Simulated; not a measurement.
A crystal relaxed with r2SCAN in a PAW code has space group P4/mmm (No. 123) and a = 3.889 Å, c = 5.431 Å.

```csv
atom,site,x,y,z
Xx,1a,0.0000,0.0000,0.0000
Na,1b,0.0000,0.0000,0.5000
Br,1d,0.5000,0.5000,0.5000
Na,1c,0.5000,0.5000,0.0000
```

The r2SCAN gap is direct at Γ: 5.39 eV. HSE06 gives a direct gap of 6.08 eV at Γ. With PBE the gap is 4.63 eV and direct, at Γ. Meshes: r2SCAN 6×6×6, HSE06 4×4×4, PBE 6×6×6. r2SCAN's ε∞ is 2.3 along x and y, 2.2 along z.

Question: Which element is Xx?
A. I
B. F
C. H
D. Cl

Answer: B. Xx is F: Na2BrF as one 4-atom ordering (P4/mmm) on the rocksalt lattice. F has 6 Na at 2.72–2.75 Å; Na has 2 F at 2.72 Å and 4 Br at 2.75 Å; Br has 6 Na at 2.72–2.75 Å; Na has 2 Br at 2.72 Å and 4 F at 2.75 Å.

All values are calculated for a non-magnetic cell, which may be hypothetical.

Spin-orbit coupling is left out.

The meshes of the hybrids are coarse, so their gaps aren't converged to the digits shown.

Cost: 7 timed runs behind this (inputs of 4 atoms) took 1.1 to 22 s of wall time each (median 5.1 s), on 2 threads (processor not recorded). Of these: PBE band structure, 1.1 s; HSE06 single point, 14 s. The times give a sense of scale, and aren't a controlled comparison. The program was a development build.
